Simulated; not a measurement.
# Sc, dhcp: geometry optimisation

The calculation used DFT, PBE, plane waves (420 eV) with PAW, scalar-relativistic.

k-point mesh 11×11×3, Fermi-Dirac smearing 0.1 eV, no spin polarisation. Cell and atoms relax.

Starting structure:

```yaml
crystal:
  lattice:
    - [3.282187217, 0.0, 0.0]
    - [-1.6410936085, 2.8424575099, 0.0]
    - [0.0, 0.0, 10.7196234508]
  atoms:
    - { symbol: Sc, position: [0.0, 0.0, 0.0] }
    - { symbol: Sc, position: [0.0, 0.0, 0.5] }
    - { symbol: Sc, position: [0.3333333333, 0.6666666667, 0.25] }
    - { symbol: Sc, position: [0.6666666667, 0.3333333333, 0.75] }
hamiltonian:
  xc: pbe
  pseudopotentials:
    kind: paw
    paw:
      Sc: "pseudopotentials/Sc.paw"
basis:
  ecutwfc: 420
  fft_grid_basis: typed
kpoints:
  mp_grid: { grid: [11, 11, 3], shift: [0, 0, 0] }
magnetization:
  spin_polarized: false
scf:
  occupations: { method: fermi_dirac, width: 0.1 }
relax:
  max_steps: 60
  f_tol: 0.01
  cell: {}
output:
  write_density: true
  write_potential: true
  elf: true
  volumetric_format: npy
```

Task: The pressure at the start is -0.5 GPa. By how much does the volume change?

Result: From 25.00 to 24.74 Å³ per atom, -1.0 %. The final cell has a = 3.296 Å, c = 10.520 Å (c/a = 3.192).

Task: How much energy does the relaxation gain?

Result: 2.2 meV per atom.

Run time: the PBE relaxation behind this (4 atoms in its input) took 32 s of wall time on one thread of Intel Xeon Platinum 8259CL (Skylake/Cascade Lake). Command: `dft run input.yaml --threads 1 --pin off --max-ram 3584MiB --backend cpu --events-out ev --progress --plain --runs-dir out`. The host was shared, so the time is rough. The program was a development build.
